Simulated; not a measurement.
Level of theory: DFT PBE, scalar-relativistic, plane waves, PAW. Cutoff 420 eV, Γ-centred meshes of about 0.25 Å⁻¹ or finer for metals and 0.3 Å⁻¹ for insulators (2π included), Gaussian smearing. No spin polarisation.

All energies are static (0 K, no zero-point motion).

Compare these two cells of B6C, each relaxed at this level.

1. Space group P4/mmm (No. 123), tetragonal, a = 2.901 Å, c = 5.761 Å. Around B on a site of symmetry 2mm lie 2 B at 1.71 Å and 2 C at 1.84 Å; B on a site of symmetry 4mm is surrounded by 5 B at 1.70–1.71 Å; around C lie 8 B at 1.84 Å.

2. Space group Cm (No. 8), monoclinic, a = 7.441 Å, b = 3.633 Å, c = 5.331 Å, β = 133.2°. B on a site of symmetry m is surrounded by 2 B at 1.69 Å, 2 B at 1.80 Å and 2 B at 1.92 Å; B on a second site of symmetry m has 1 C at 1.63 Å, 2 B at 1.79 Å and 4 B at 1.92–1.98 Å; B on a site of symmetry 1 has 1 C at 1.66 Å, 4 B at 1.78–1.86 Å and 1 B at 1.98 Å; B on a second site of symmetry 1 is surrounded by 1 B at 1.69 Å, 1 C at 1.70 Å and 4 B at 1.79–1.83 Å; around C lie 5 B at 1.63–1.70 Å.

**Question.** Which would you expect to be lower, and how large is the difference?

**Answer.** Cell 1 is lower, by 27 meV/atom. Cell 1 has space group P4/mmm (No. 123), 6.9 Å³/atom and no gap on its mesh; cell 2 has space group Cm (No. 8), 7.5 Å³/atom and no gap. Counting B atoms around C (those within 1.25 times the shortest such distance or 1.15 times the sum of covalent radii, 1.27 where that leaves under three), cell 1 has C 8 and cell 2 has C 5. Cell 1 and cell 2 both hold B–B nets. The denser one is the lower, and pressure would at first widen the difference. Even the lower one lies +0.56 eV/atom against the reference forms of the elements (uncorrected), so neither is stable at this level. Both come from trial cells of a structure search, whose lowest cell (P1, 7.1 Å³/atom) lies 189 meV/atom below the lower of the two. The part of the Crystallography Open Database at hand lists B6C in space group No. 63, which no cell shown has.

The k mesh leaves some 4 meV/atom of noise in the energy of each metallic cell. Trial moments fell under 0.15 μB along the way in P4/mmm and Cm; another start might hold them. With atoms moved at random, cell 1 (by 189 meV/atom) fell into a lower structure. Cell 2 had no clear such test and can be a saddle point. Some candidate types were left out of the draw beforehand, so a known form may be missing.

Wall time of the runs, where recorded: PBE single point (4 runs, 7 atoms), 12 to 38 s each on one thread; PBE cell relaxation (3 runs, 7 atoms), 58 s to 5.6 min each on one thread; PBE phonon run, 11 min on 3 threads. They ran on Arm Neoverse N1. Launch command of the longest: `dft run input.yaml --threads 3 --pin off --max-ram 7680MiB --backend cpu --events-out ev --progress --plain --runs-dir out`. The times give a sense of scale, and aren't a controlled comparison. The hosts were shared with other jobs. The program was a development build.
